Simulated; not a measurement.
input.yaml

```yaml
crystal:
  lattice:
    - [-2.0555222354, 1.690621635, 1.5077296464]
    - [1.690621635, -2.0555222354, 1.5077296464]
    - [3.7818262295, 3.7818262295, -2.1760457644]
  atoms:
    - { symbol: Mg, position: [0.958336672, 0.041663328, 0.0] }
    - { symbol: Mg, position: [0.791663328, 0.208336672, 0.5] }
hamiltonian:
  xc: r2scan
  pseudopotentials:
    kind: paw
    paw:
      Mg: "pseudopotentials/Mg.paw"
basis:
  ecutwfc: 500
  fft_grid_basis: typed
kpoints:
  mp_grid: { grid: [14, 14, 7], shift: [0, 0, 0] }
magnetization:
  spin_polarized: false
scf:
  occupations: { method: fermi_dirac, width: 0.1 }
  lower_state_search: "off"
output:
  stress: true
```

Terminal output

```
Engine: dft, x86_64-unknown-linux-gnu
Pseudopotentials: kind: paw
Pseudopotential: Mg, paw, valence charge 10, recommended cutoff 500 eV (meta_gga) 
Functional definition: r2SCAN
  parameter k0 = 0.174
  parameter k1 = 0.065
  parameter a1 = 4.9479
  exchange = r2scan_x(k0 = k0, k1 = k1, a1 = a1)
  correlation = r2scan_c
Crystal: 2 atoms, lattice volume = 39.746 Å³
Basis set: ecut = 500 eV, 1005 PW (Γ), exchange–correlation on 96×96×180 points (64 copies of the dense FFT grid, shifted against one another)
Bands: 14, of which v1, the nominal top of the filled ones, is band 10 counted from 1 (9 counted from 0)
Symmetry: 4 space group operations
Space group: C2/c (ITA 15), of the structure as read, at distance tolerance 3.4e-5 Å
k-points: 372 of 1372
Non-local potential: Mg, projectors of the file, l = 0: 3, l = 1: 2, l = 2: 1
PAW form: soft (Blöchl's): semilocal exchange-correlation on the pseudo side does not see the compensation charge
PAW frozen core: Mg, regenerated for the run's functional (the file was generated under x = pbe(κ = 0.804, μ = 0.2195149727645171), c = pbe(β = 0.06672455060314922))
PAW one-centre angular grid: Mg, 302 points (default); XC on 224 Gauss nodes
Initial density: superposition of atomic densities (neutral atoms: chi_scale 0, normalization atom), corrected by the library's trained network
Initial wavefunctions: pseudopotential atomic-orbital guess
Functional: x = r2scan, c = r2scan; τ floored in thin density (d = 2e-4 eV/Å³)
SCF iter   1: F=-3852.720368 eV  HF=-3852.716422 eV  |F-HF|=3.95e-3  |Δ(HF+E_count)|=         —  Δρ=7.71e-3  dr2=7.43e-3  dr2_τ=1.12e-3  ethr=1.77e-3  ⟨swp⟩=5.0  Hψ=29308  notcnv=0
SCF iter   2: F=-3852.726287 eV  HF=-3852.726152 eV  |F-HF|=1.35e-4  |Δ(HF+E_count)|=   9.73e-3  Δρ=3.32e-3  dr2=1.97e-3  dr2_τ=5.42e-5  ethr=3.72e-5  ⟨swp⟩=2.0  Hψ=14880  notcnv=0
SCF iter   3: F=-3852.726649 eV  HF=-3852.726591 eV  |F-HF|=5.78e-5  |Δ(HF+E_count)|=   4.39e-4  Δρ=6.62e-4  dr2=1.02e-4  dr2_τ=4.40e-6  ethr=9.83e-6  ⟨swp⟩=3.0  Hψ=10387  notcnv=0
SCF iter   4: F=-3852.726652 eV  HF=-3852.726651 eV  |F-HF|=1.34e-6  |Δ(HF+E_count)|=   5.98e-5  Δρ=7.08e-5  dr2=1.31e-6  dr2_τ=3.58e-8  ethr=5.10e-7  ⟨swp⟩=1.2  Hψ=6766  notcnv=0
SCF iter   5: F=-3852.726652 eV  HF=-3852.726652 eV  |F-HF|=2.57e-9  |Δ(HF+E_count)|=   1.42e-6  Δρ=2.97e-6  dr2=7.80e-10  dr2_τ=3.49e-10  ethr=6.55e-9  ⟨swp⟩=2.0  Hψ=5950  notcnv=0
SCF iter   6: F=-3852.726652 eV  HF=-3852.726652 eV  |F-HF|=3.18e-12  |Δ(HF+E_count)|=   2.80e-9  Δρ=3.36e-7  dr2=3.31e-11  dr2_τ=2.64e-12  ethr=3.90e-12  ⟨swp⟩=1.0  Hψ=15858  notcnv=0
SCF 1 converged in 6 iterations: F = -3852.726652 eV  dr2 = 3.31e-11
SCF converged after 6 iterations
Free energy (F): -3852.726652 eV
Harris-Foulkes:  -3852.726652 eV  (|F-HF|=3.18e-12)
Internal energy: -3852.706939 eV  (E = F + TS)
E sigma→0 (E₀):  -3852.716796 eV
Entropy (-TS):   -0.019713 eV (-9.856 meV/atom)
Fermi energy:    6.958487 eV
--- Per-component energies (eV) ---
  E_band       = -715.751512
  E_kinetic    = 150.691196
  E_local      = -3128.224241  (includes V_loc(G=0)·N_el)
  E_nonlocal   = 191.781858
  E_hartree    = 1114.113331
  E_xc         = -54.004714
  E_vxc        = -78.301248  (∫ρ·V_xc dr)
  E_paw        = -591.705225  (= ΣΔE_a)
  E_vpaw       = -84.954575  (= ΣTr[D̂ρ^β])
  E_aug_tail   = -0.000003  (compensation charges beyond the density's cutoff)
  E_vtau       = 5.028631  (kinetic-family band-sum trace: ∫τ·v_τ [+ j·A + Jᵃ·Aᵃ] dr)
  E_ewald      = -1535.306726
  E_core_change = -0.052416  (= ΣΔE_core)
  E_smearing   = -0.019713  (= −TS)
  E_closure    = -0.000000  (closes the sum)
  Σ components = -3852.726652   (vs F -3852.726652, Δ=0.00e0)
--- Stress (GPa, compression-positive) ---
        6.720031       0.723678       0.119792
        0.723678       6.720031       0.119792
        0.119792       0.119792       6.012998
  P = ⅓ Tr σ = 6.4844 GPa (64.844 kbar)
```

Launched by

```sh
dft run input.yaml --threads 1 --pin off --max-ram 3584MiB --backend cpu --events-out ev --progress --plain --runs-dir out
```

On 1 thread of Intel(R) Xeon(R) Platinum 8259CL CPU @ 2.50GHz (Skylake/Cascade Lake) (shared host) this took about 32 s of wall time and 32 s of CPU time.
